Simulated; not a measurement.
# Relaxation of CuH2O2

The start is CuH2O2, a thin slab cut from a crystal. Where does it settle when we relax the atoms in a fixed cell, and what is it like there?

All numbers below are computed with an electronic-structure code (DFT, r2SCAN, dipole correction along c, collinear spin, plane waves, PAW).

Cell: a = 5.536 Å, b = 2.949 Å, c = 20.822 Å, α = 90.00°, β = 90.00°, γ = 74.64°. First neighbours, in Å of the first eight atoms: Cu1: 4 O at 1.94 to 2.02; Cu2: 4 O at 1.92 to 2.00; O3: 1 H at 1.08; O4: 1 H at 1.04; O5: 1 H at 1.13; O6: 1 H at 1.07; H7: 1 O at 1.08; H8: 1 O at 1.04.

Coordinates:

```xyz
10
Lattice="5.5365 0.0000 0.0000 0.7809 -2.8438 0.0000 0.0000 0.0000 20.8219" Properties=species:S:1:pos:R:3 pbc="T T T"
Cu    3.6425   -0.4816   12.0428
Cu    2.6499   -2.3105    9.3359
O     5.2994   -1.5102   12.0135
O     1.0069   -1.2658    9.3753
O     2.8138   -2.2166   12.2683
O     3.4320   -0.5476    9.6196
H     5.8365   -1.3761   11.0877
H     0.4647   -1.3911    8.5000
H     1.7205   -2.4952   12.3219
H     4.4642   -0.2579    9.6621
```

The first density is read from a saved solution for the starting cell.

The structure above is the start of the run; the results belong to its end.

```
                                         quantity                       value
                                            moves                           9
                                    energy gained              147.6 meV/atom
                                     largest move                 0.46 Å (O6)
             space group (0.01 Å), before / after                     P1 / P1
                                       gap (mesh)  1.15 eV, between the spins
                                 least direct gap                     1.91 eV
                  gap on the mesh, spin up / down              3.30 / 1.85 eV
                                       net moment            2.00 μB per cell
                                   largest moment      0.70 μB on Cu (sphere)
vacuum level less valence top, upper / lower face              5.24 / 5.06 eV
```

In words: In the fixed cell the largest move of an atom is 0.46 Å; the energy fell by 147.6 meV per atom. There is a gap of 1.15 eV, with the least direct gap at 1.91 eV; within 0.7 eV of the edges the states project mainly on O p (56 %) and Cu d (41 %) below and Cu d (65 %) and O p (28 %) above. The vacuum level less valence top is 5.24 eV on the upper face and 5.06 eV on the lower; the step of 0.18 eV comes from the slab's dipole of 0.02 e·Å. The moments, up to 0.70 μB on Cu, are parallel: the net moment is 2.00 μB per cell against 2.22 μB of absolute spin density.

Caveats: the exchange-correlation potential is rough where the density is thin; one start, so the state may not be the lowest; the SCF threshold is loose for a stress; stress is the mean over slab and vacuum.

Which input would start the first run of this session?

One input that does so (others would too):

Input file input.yaml:

```yaml
crystal:
  lattice:
    - [5.536498, 0.0, 0.0]
    - [0.780925, -2.843802, 0.0]
    - [0.0, 0.0, 20.82185534]
  atoms:
    - { symbol: Cu, position: [0.634018, 0.16936, 0.57837123], spin: 1.0 }
    - { symbol: Cu, position: [0.364016, 0.812476, 0.44837062], spin: 1.0 }
    - { symbol: O, position: [0.882268, 0.531057, 0.57696601], spin: 0.0 }
    - { symbol: O, position: [0.119078, 0.445108, 0.45026301], spin: 0.0 }
    - { symbol: O, position: [0.398288, 0.779455, 0.58920342], spin: 0.0 }
    - { symbol: O, position: [0.592729, 0.192566, 0.4619961], spin: 0.0 }
    - { symbol: H, position: [0.985936, 0.483911, 0.53250513], spin: 0.0 }
    - { symbol: H, position: [0.014943, 0.489173, 0.40822491], spin: 0.0 }
    - { symbol: H, position: [0.187, 0.877411, 0.59177509], spin: 0.0 }
    - { symbol: H, position: [0.793536, 0.09069, 0.4640367], spin: 0.0 }
kpoints:
  mp_grid: { grid: [4, 6, 1], shift: [0.0, 0.5, 0.0] }
magnetization:
  spin_polarized: true
scf:
  occupations: { method: fermi_dirac, width: 0.0374 }
  lower_state_search: "off"
hamiltonian:
  pseudopotentials: { kind: paw }
  xc: r2scan
efield:
  axis: 3
  dipole_correction: true
basis:
  ecutwfc: 500
  fft_grid_basis: typed
relax:
  max_steps: 60
  f_tol: 0.03
output:
  forces: true
  stress: true
  eigenvalues: true
  bader: false
  populations: true
  elf: true
  write_potential: true
  volumetric_format: npy
  dos:
    e_range: [-12, 8]
    de: 0.05
    projected: { site_lists: { Cu: [Cu], H: [H], O: [O] } }
    method: { smearing: { sigma: 0.1, scheme: gaussian } }
  write_potential_components: true
  write_density: true
checkpoint:
  read: saved_state
```

On the command line:

```sh
$ dft run input.yaml --threads 2 --pin off --max-ram 4096MiB --backend cpu --events-out ev --progress --plain --runs-dir out
```

The run behind this (10 atoms in its input) took 26 min of wall time on 2 threads of Arm Neoverse N1, with a peak memory of 1.5 GiB. The host was shared with other jobs. The program was a development build.
